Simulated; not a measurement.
Polymorphs of Ca2Ge2N

Level of theory: DFT PBE, scalar-relativistic, plane waves, PAW. Settings: cutoff 420 eV, Γ-centred meshes spaced at most about 0.3 Å⁻¹, and about 0.25 Å⁻¹ or finer for metals (2π included), Gaussian smearing. No spin polarisation.

The zero of energy is the elements' standard structures at the same level (N₂ as a molecule); no fitted shifts are applied.

All energies are static (0 K, no zero-point motion). The comparison covers the computed candidates alone. A magnetic state wasn't ruled out in cells without spin, among them P-3m1 at 20.7 Å³/atom, I4/mmm at 20.0 Å³/atom, Cmmm, I4/mmm at 24.0 Å³/atom, P6/mmm and others.

Invented guesses were relaxed alike, and ends that match in structure were merged. ΔE counts from the first row. Coordination counts Ge or N atoms around Ca (for each partner element, those within 1.25 times its shortest distance or 1.15 times the sum of covalent radii, where it is the nearest in units of that sum or under 1.3; a plus sign parts groups by distance over the sum of covalent radii). The ends were matched against large subsets of the Crystallography Open Database and the Materials Project, so a missing match doesn't prove that a structure is unreported.

```tsv
#	reached from	type and space group	atoms	Å³/atom	coordination	ΔE (meV/atom)	gap on mesh (eV)	in databases
1	random cell	P-3m1 (No. 164)	5	20.7	Ca 7	0	0.00	no match
2	LaSi2Au2 type (I4/mmm)	I4/mmm (No. 139)	5	20.0	Ca 8	501	0.00	no match
3	Nd2CdCu2 type (Cmmm)	Cmmm (No. 65)	5	20.8	Ca 6	548	0.00	no match
4	YGe2Ru2 type (I4/mmm)	I4/mmm (No. 139)	5	24.0	Ca 4	707	0.00	no match
5	random cell	P6/mmm (No. 191)	5	28.5	Ca 1+6	739	0.00	no match
6	SrMg2Sb2 type (P-3m1)	P-3m1 (No. 164)	5	24.0	Ca 4	931	0.00	no match
7	random cell	P4/mmm (No. 123)	5	28.0	Ca 4	1334	0.00	no match
```

The lowest: Space group P-3m1 (No. 164), trigonal, a = 3.798 Å, c = 8.273 Å. Ca is surrounded by 3 N at 2.50 Å, 3 Ge at 3.23 Å, 3 Ca at 3.26 Å and 1 Ge at 3.49 Å; Ge is surrounded by 3 Ge at 2.47 Å and 3 Ca at 3.23 Å; around N lie 6 Ca at 2.50 Å. Its energy over the elements is −0.56 eV/atom. A negative formation energy is needed for stability but isn't enough: competing phases decide. An observed structure of this formula, if there is one, may be missing.

```
CELL_PARAMETERS angstrom
3.79829 0.00000 0.00000
-1.89915 3.28942 0.00000
0.00000 0.00000 8.27326
ATOMIC_POSITIONS crystal
Ca 0.33333 0.66667 0.64609
Ca 0.66667 0.33333 0.35391
Ge 0.66667 0.33333 0.93193
Ge 0.33333 0.66667 0.06807
N 0.00000 0.00000 0.50000
```

The second: Space group I4/mmm (No. 139), tetragonal, a = 3.469 Å, c = 16.638 Å. Ca has 1 Ca at 2.72 Å, 4 N at 2.81 Å, 4 Ge at 3.29 Å and 4 Ca at 3.47 Å; around Ge lie 4 Ge at 2.45 Å and 4 Ca at 3.29 Å; around N lie 8 Ca at 2.81 Å and 4 N at 3.47 Å. Counting Ge or N atoms around Ca, the first has Ca 7 and the second has Ca 8. The first and the second both hold Ge–Ge nets. Cells relaxed within their symmetry can be saddle points.

```xyz
5
Lattice="-1.7346 1.7346 8.3192 1.7346 -1.7346 8.3192 1.7346 1.7346 -8.3192" Properties=species:S:1:pos:R:3 pbc="T T T"
Ca    0.0000    0.0000    9.6796
Ca    0.0000    0.0000    6.9587
Ge    0.0000    1.7346    4.1596
Ge    1.7346    0.0000    4.1596
N     0.0000    0.0000    0.0000
```

Some types were kept out of the candidates beforehand, so the set may lack a known form.
